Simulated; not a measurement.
# From the elastic tensor of Ta$_{2}$C to moduli and sound speeds

Method: DFT PBE, scalar-relativistic, plane waves, PAW. Plane waves to 420 eV; Γ-centred k mesh 18×18×10; Fermi-Dirac smearing of 0.15 eV. No spin polarisation.

Space group P-3m1 (No. 164), trigonal, a = 3.123 Å, c = 4.961 Å. Around Ta lie 3 C at 2.20 Å and 12 Ta at 3.05–3.12 Å; C is surrounded by 6 Ta at 2.20 Å.

The cell has the anti-cadmium iodide type, in a space group that the Crystallography Open Database lists for this formula; it was reached from a generator's guess. In a metal, frequencies and elastic constants depend on the k mesh and the smearing, soft modes and shear constants most. Spin–orbit coupling is left out, which matters for heavy elements.

Relaxed-ion constants (GPa, on the Cartesian axes of the calculation):
```
467.4 155.1 140.7  43.9   0.0   0.0
155.1 467.4 140.7 -43.9   0.0   0.0
140.7 140.7 493.0   0.0   0.0   0.0
 43.9 -43.9   0.0 124.5   0.0   0.0
  0.0   0.0   0.0   0.0 124.5  43.9
  0.0   0.0   0.0   0.0  43.9 156.2
```

Density 14.819 g/cm³; 3 atoms in 41.90 Å³.

With S = C⁻¹: B_V = (C11+C22+C33+2(C12+C13+C23))/9, G_V = (C11+C22+C33−C12−C13−C23+3(C44+C55+C66))/15, 1/B_R = S11+S22+S33+2(S12+S13+S23), 15/G_R = 4(S11+S22+S33−S12−S13−S23)+3(S44+S55+S66); Hill is their mean. Then v_l = √((B+4G/3)/ρ), v_t = √(G/ρ), v_m = [(2/v_t³+1/v_l³)/3]^(−1/3) and Θ = (ħ/k_B)·v_m·(6π²n/V)^(1/3) for n atoms in the volume V; E = 9BG/(3B+G), ν = (3B−2G)/(2(3B+G)) and A^U = 5G_V/G_R + B_V/B_R − 6.

```json
{
  "Bulk modulus, Voigt / Reuss / Hill": "255.6 / 255.6 / 255.6 GPa",
  "Shear modulus, Voigt / Reuss / Hill": "147.1 / 132.3 / 139.7 GPa",
  "Young's modulus": "355 GPa",
  "Poisson ratio": "0.269",
  "Pugh ratio B/G": "1.83 (over 1.75, the rule of thumb for ductile)",
  "Universal anisotropy index": "0.56",
  "Longitudinal and transverse sound speeds": "5461 and 3071 m/s",
  "Debye temperature from the mean sound speed": "422 K"
}
```

The PBE elastic-constant run behind this (3 atoms in its input) took 11 min on one thread of Intel Xeon at 2.7 GHz, with a peak memory of 0.96 GiB. The command was `dft run input.yaml --threads 1 --pin off --max-ram 2560MiB --backend cpu --events-out ev --progress --plain --runs-dir out`. The host was shared, so the time is rough. The program was a development build.
